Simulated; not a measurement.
# Hf: the change of pressure and energy above lowest point with volume per atom

All results are calculated (development build). Equation of state of a cubic crystal from periodic Kohn-Sham density functional theory without spin; pressure corrected for the finite basis.

Cell of the first row (space group Fm-3m, No. 225):
```
cell vectors (Å)
   0.0000     2.1971     2.1971
   2.1971     0.0000     2.1971
   2.1971     2.1971     0.0000
atoms (fractions of the cell vectors)
Hf  0.00000  0.00000  0.00000
```

Settings of every row: formula Hf; structure type fcc; functional PBE; spin treatment none; k mesh 14x14x14; occupation method fermi-dirac; occupation width 0.061225619 eV; wave cutoff 420 eV; datasets soft-1 PAW; density cutoff ratio 4.

Limits: a cubic model structure, not a phase known at ambient conditions; modest k-mesh, values are not fully converged in k; no spin-orbit coupling, which can matter with elements this heavy.

```
row  volume per atom (Å³)  pressure (GPa)  energy above lowest point (meV/atom)
  1                21.213           6.938                                 28.16
  2                21.664           4.431                                 12.19
  3                22.115               ?                                     ?
  4                22.567           0.024                                     0
  5                23.018          -1.917                                   2.7
  6                23.469          -3.705                                 10.66
  7                23.921           -5.35                                 23.44
```

Question: what pressure and energy above lowest point should row 3 give?

Worked fit of pressure. Take u = (V_r/V)^(2/3) − 1 with V_r = 22.793 Å³ an atom, which is twice the finite (Eulerian) strain; such expansions in the strain, on which the Birch-Murnaghan equation of state is built, carry the rest volume and the bulk modulus. The shown rows have u = 0.04906, 0.03445, 0.00667, -0.00653, -0.0193, -0.03169. Least squares give pressure = −0.9711 + 147.161 × u + 284.99 × u² GPa; a straight line predicts inner rows, each left out in turn, worse (root mean square 0.18 against 0.0051 GPa). The rows lie off it by 0.003, -0.006, 0.001, 0.003, 0.000, -0.002 (root mean square 0.0031 GPa). The pressure vanishes at u = 0.0065, or V = 22.57 Å³ an atom, and there the bulk modulus at fixed shape and fractions is B = −V dP/dV = (2/3)(1 + u) dP/du = 101 GPa. The withheld row has u = 0.02034, so the fit gives −0.9711 + 147.161 × (0.02034) + 284.99 × (0.02034)² = 2.140 GPa.

The calculation gave 2.134 GPa. The fit lies 0.006 GPa (0.049 % of the column's range) above it; its largest miss of a shown row is 0.006 GPa.

Worked fit of energy above lowest point. Take u = (V_r/V)^(2/3) − 1 with V_r = 22.793 Å³ an atom, which is twice the finite (Eulerian) strain; such expansions in the strain, on which the Birch-Murnaghan equation of state is built, carry the rest volume and the bulk modulus. The shown rows have u = 0.04906, 0.03445, 0.00667, -0.00653, -0.0193, -0.03169. Least squares give energy above lowest point = 0.671 − 207.72 × u + 15936.3 × u² − 5742 × u³ meV/atom; a parabola predicts inner rows, each left out in turn, worse (root mean square 0.12 against 0.013 meV/atom). The rows lie off it by 0.00, 0.00, 0.01, -0.01, 0.00, 0.00. Its lowest point lies at u = 0.0065, or V = 22.57 Å³ an atom, and the curvature there gives the bulk modulus at fixed shape and fractions, B = (4/9)(1 + u)² E″(u)/V = 101 GPa. The withheld row has u = 0.02034, so the fit gives 0.671 − 207.72 × (0.02034) + 15936.3 × (0.02034)² − 5742 × (0.02034)³ = 2.99 meV/atom.

The calculation gave 3 meV/atom. The fit lies 0.01 meV/atom (0.036 % of the column's range) below it, one unit of the last digit.
